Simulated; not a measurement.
# LaFe2Ge2: input and output

The input, for the program (plane waves, PAW):

```yaml
crystal:
  lattice:
    - [0.0, 4.045851, 0.0]
    - [4.045851, 0.0, 0.0]
    - [2.022926, 2.022926, -5.362624]
  atoms:
    - { symbol: Ge, position: [0.375, 0.375, 0.25] }
    - { symbol: Ge, position: [0.625, 0.625, 0.75] }
    - { symbol: La, position: [0.0, 0.0, 0.0] }
    - { symbol: Fe, position: [0.75, 0.25, 0.5] }
    - { symbol: Fe, position: [0.25, 0.75, 0.5] }
  symmetry: { tolerance: 0.0003 }
kpoints:
  mp_grid: { grid: [9, 9, 9], shift: [0, 0, 0] }
  band_path:
    path:
      - [0.0, 0.0, 0.0]
      - [0.5, 0.5, 0.5]
      - [0.5, 0.5, 0.25]
      - [0.0, 0.5, 0.0]
      - [0.0, 0.0, 0.0]
      - [0.0, 0.0, -0.5]
      - [0.0, 0.42884997, -0.28557501]
      - [0.0, 0.57115003, 0.28557501]
      - [0.0, 0.0, 0.0]
      - [0.5, 0.5, 0.5]
      - [0.42884997, 0.57115003, 0.5]
    npoints: 6
magnetization:
  spin_polarized: false
scf:
  occupations: { method: fermi_dirac }
  lower_state_search: "off"
  max_iter: 200
hamiltonian:
  pseudopotentials: { kind: paw }
  xc: pbe
basis:
  ecutwfc: 420
  fft_grid_basis: typed
output:
  forces: true
  stress: true
  eigenvalues: true
  bader: true
  populations: true
  elf: true
  write_potential: true
  volumetric_format: npy
  dos:
    e_range: [-12, 8]
    de: 0.05
    projected: { site_lists: { Fe: [Fe], Ge: [Ge], La: [La] } }
checkpoint:
  read: saved_state
```

The saved state is an earlier solution for the same cell, perhaps on another mesh. 

Parts of the output:

```
Free energy (F): -23803.0306 eV
Harris-Foulkes:  -23803.0306 eV  (|F-HF|=6.35e-9)
Internal energy: -23802.8167 eV  (E = F + TS)
E sigma→0 (E₀):  -23802.9236 eV
Entropy (-TS):   -0.2139 eV (-42.786 meV/atom)
Fermi energy:    13.9904 eV
--- Per-component energies (eV) ---
  E_band       = -693.7028
  E_kinetic    = 1122.7119
  E_local      = -10554.0156  (includes V_loc(G=0)·N_el)
  E_nonlocal   = 1369.2822
  E_hartree    = 4620.0239
  E_xc         = -528.2402
  E_vxc        = -583.1845  (∫ρ·V_xc dr)
  E_paw        = -12189.0081  (= ΣΔE_a)
  E_vpaw       = -1288.5557  (= ΣTr[D̂ρ^β])
  E_aug_tail   = 0.0024  (compensation charges beyond the density's cutoff)
  E_ewald      = -7643.5732
  E_smearing   = -0.2139  (= −TS)
--- Forces (eV/Å), atoms counted from 1 ---
  atom   1  Ge     0.0000     0.0000    -1.4767
  atom   2  Ge     0.0000     0.0000     1.4767
  atom   3  La     0.0000     0.0000     0.0000
  atom   4  Fe     0.0000     0.0000     0.0000
  atom   5  Fe     0.0000     0.0000     0.0000
--- Stress (GPa, compression-positive) ---
       -1.4857       0.0000       0.0000
        0.0000      -1.4857       0.0000
        0.0000       0.0000      -5.6416
  P = ⅓ Tr σ = -2.8710 GPa (-28.710 kbar)
--- Löwdin populations: 5 sites ---
  site symbol       q [e]
     0     Ge     14.3102
     1     Ge     14.3102
     2     La     10.8937
     3     Fe     15.5728
     4     Fe     15.5728
  spilling = 0.0048 (of n_electrons = 71.0000)
--- Bader charges: 5 sites ---
  site symbol  charge [e]  shift [e]
     0     Ge     -0.6296     0.0013
     1     Ge     -0.6296     0.0013
     2     La      1.3889     0.0000
     3     Fe     -0.0649     0.0013
     4     Fe     -0.0649     0.0013
```

Origin: a known structure type with other elements, at an estimated volume, so it need not be a known compound. Caveats: no spin polarisation, so a magnetic state may lie lower; f levels without a U or exact exchange are poorly placed.

Run time: the run behind this (5 atoms in its input) needed 79 s of wall time on one thread (processor not recorded). The program was a development build.
